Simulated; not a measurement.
Theory: DFT PBE, scalar-relativistic, plane waves, PAW. Cutoff 420 eV, Γ-centred meshes of about 0.25 Å⁻¹ or finer for metals and 0.3 Å⁻¹ for insulators (2π included), Gaussian smearing. No spin polarisation.

All energies are static (0 K, no zero-point motion).

Two forms of InTe₄ were relaxed alike.

A.

```
In Te
1.0
     6.56242    0.00000    0.00000
     0.00000    6.56242    0.00000
     0.00000    0.00000    8.05833
In Te
2 8
Direct
  0.00000 0.00000 0.00000
  0.50000 0.50000 0.00000
  0.35106 0.85106 0.75162
  0.64894 0.14894 0.75162
  0.85106 0.64894 0.75162
  0.14894 0.35106 0.75162
  0.85106 0.35106 0.24838
  0.14894 0.64894 0.24838
  0.35106 0.14894 0.24838
  0.64894 0.85106 0.24838
```

B.

```
In Te
1.0
    -3.07353    3.07353    5.66692
     3.07353   -3.07353    5.66692
     3.07353    3.07353   -5.66692
In Te
1 4
Direct
  0.00000 0.00000 0.00000
  0.50000 0.50000 0.50000
  0.00000 0.00000 0.50000
  0.50000 0.00000 0.00000
  0.00000 0.50000 0.00000
```

Problem. Which is lower in energy, and by how much?

Solution. A is lower, by 17 meV/atom. A has space group P4/nbm (No. 125), 34.7 Å³/atom and no gap on its mesh; B has space group I4/mmm (No. 139), 42.8 Å³/atom and no gap. Counting Te atoms around In (those within 1.25 times the shortest such distance or 1.15 times the sum of covalent radii; the shortest distance is added where it is long for a bond), A has In 8 and B has In 8 from 3.6 Å. A holds Te–Te pairs (shortest 2.76 Å); in B the shortest Te–Te distance is 3.07 Å, near bonding range too. Both come from trial cells of a structure search, whose lowest cell (R-3m, 32.0 Å³/atom) lies 90 meV/atom below the lower of the two.

For metals, differences of a few meV/atom aren't resolved. No dispersion correction is applied, so the spacing and binding between layers, chains or molecules are poorly described (P4/nbm), and this can change margins and order among such cells. These runs have no spin–orbit coupling, which can matter for Te. In I4/mmm an odd number of electrons in the primitive cell allows no gap without spin; a larger cell or a magnetic state could open one. Cells relaxed within their symmetry can be saddle points. Some structure types and database cells were kept out of the candidates from the start, so a known form may be missing.

The preference for A probably reflects stronger Te–Te bonding together with closer In–Te contact. At 2.76 Å its pairs are close to ordinary single bonds, whereas the 3.07 Å contacts in B form an undistorted square net with more delocalised, weaker bonds. Pairing of this kind is the usual Peierls-like response of a partly filled tellurium p band. In B the indium sits in an oversized cage: contacts from 3.6 Å are far too long for normal In–Te bonds, so the count of eight doesn't mean eight strong bonds, and the equal counts in A and B hide a real difference in bonding.

Pairing doesn't make A a simple valence compound. Two ditelluride anions per indium would need four electrons, one more than In(III) supplies, which fits the absence of a gap even though A's cell holds an even number of electrons. The 17 meV/atom ranks only these two forms; with another cell 90 meV/atom below A, neither is the ground state. Stability against separation into tellurium and an indium-richer telluride remains untested.

Run times: 3 of the runs behind this (PBE cell relaxation; inputs of 5 to 10 atoms) took 4.2 to 7.9 min of wall time each, on one thread of Intel Xeon at 2.7 GHz. Launch command: `dft run input.yaml --threads 1 --pin off --max-ram 2560MiB --backend cpu --events-out ev --progress --plain --runs-dir out`. The hosts were shared, so the times are rough. The program was a development build.
